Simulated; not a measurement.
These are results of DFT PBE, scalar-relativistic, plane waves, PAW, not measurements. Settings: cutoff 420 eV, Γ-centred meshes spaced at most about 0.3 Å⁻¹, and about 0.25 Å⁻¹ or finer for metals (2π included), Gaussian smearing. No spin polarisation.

Each guess is relaxed in cell and atoms at zero pressure, on a coarse mesh first where it starts far from rest and then on a converged one. The steps can't lower the symmetry of the start, but it can rise. Energies are static (0 K, no zero-point motion).

Two unrelaxed guesses for TiRu3O8:

A. (collinear spin from parallel moments)

```cif
data_structure
_symmetry_space_group_name_H-M 'P-4m2'
_symmetry_Int_Tables_number 115
_cell_length_a 3.6954
_cell_length_b 3.6954
_cell_length_c 9.2913
_cell_angle_alpha 90.000
_cell_angle_beta 90.000
_cell_angle_gamma 90.000
_cell_volume 126.88
loop_
_atom_site_label
_atom_site_type_symbol
_atom_site_symmetry_multiplicity
_atom_site_Wyckoff_symbol
_atom_site_fract_x
_atom_site_fract_y
_atom_site_fract_z
_atom_site_occupancy
Ti1 Ti 1 a 0.00000 0.00000 0.00000 1
Ru1 Ru 1 c 0.50000 0.50000 0.50000 1
Ru2 Ru 2 g 0.00000 0.50000 0.25000 1
O1 O 2 e 0.00000 0.00000 0.20810 1
O2 O 2 f 0.50000 0.50000 0.70810 1
O3 O 2 g 0.00000 0.50000 0.45810 1
O4 O 2 g 0.50000 0.00000 0.95810 1
```

B. (collinear spin from parallel moments)

```cif
data_structure
_symmetry_space_group_name_H-M 'Immm'
_symmetry_Int_Tables_number 71
_cell_length_a 5.9486
_cell_length_b 6.5314
_cell_length_c 6.5314
_cell_angle_alpha 90.000
_cell_angle_beta 90.000
_cell_angle_gamma 90.000
_cell_volume 253.76
loop_
_atom_site_label
_atom_site_type_symbol
_atom_site_symmetry_multiplicity
_atom_site_Wyckoff_symbol
_atom_site_fract_x
_atom_site_fract_y
_atom_site_fract_z
_atom_site_occupancy
Ti1 Ti 2 c 0.00000 0.00000 0.50000 1
Ru1 Ru 4 e 0.75000 0.00000 0.00000 1
Ru2 Ru 2 d 0.00000 0.50000 0.00000 1
O1 O 8 n 0.25000 0.19504 0.50000 1
O2 O 4 j 0.50000 0.00000 0.19504 1
O3 O 4 i 0.00000 0.00000 0.19504 1
```

Task: Where do they end, and which end is lower?

Result: B ends lower, by 114 meV/atom. A: P-4m2 at 10.6 Å³/atom → P-4m2 at 12.1 Å³/atom; B: Immm at 10.6 Å³/atom → Immm at 10.7 Å³/atom. Counting O atoms around Ru and Ti (those within 1.25 times the shortest such distance or 1.15 times the sum of covalent radii, 1.27 where that leaves under three), the end of A and the end of B both have Ti 6, Ru 6. End of A. Conventional cell: a = 3.820 Å, c = 9.984 Å. Around Ti lie 6 O at 1.96–2.02 Å and 4 Ru at 3.15 Å; Ru on a site of symmetry -4m2 has 6 O at 1.97–2.00 Å; around O on its first site lie 2 Ru at 1.97 Å and 1 Ti at 2.02 Å; 4 more sites not described. End of B. Conventional cell: a = 5.881 Å, b = 6.612 Å, c = 6.618 Å. Ti is surrounded by 4 O at 1.94 Å, 2 O at 2.08 Å and 2 Ru at 2.94 Å; Ru on a site of symmetry 2mm is surrounded by 6 O at 1.98 Å; O on a site of symmetry m has 1 Ti at 1.94 Å and 2 Ru at 1.98–2.02 Å; 3 more sites not described.

Shaken at random and relaxed again, the end of A came back. Shaken at random and relaxed again, the end of B came back.
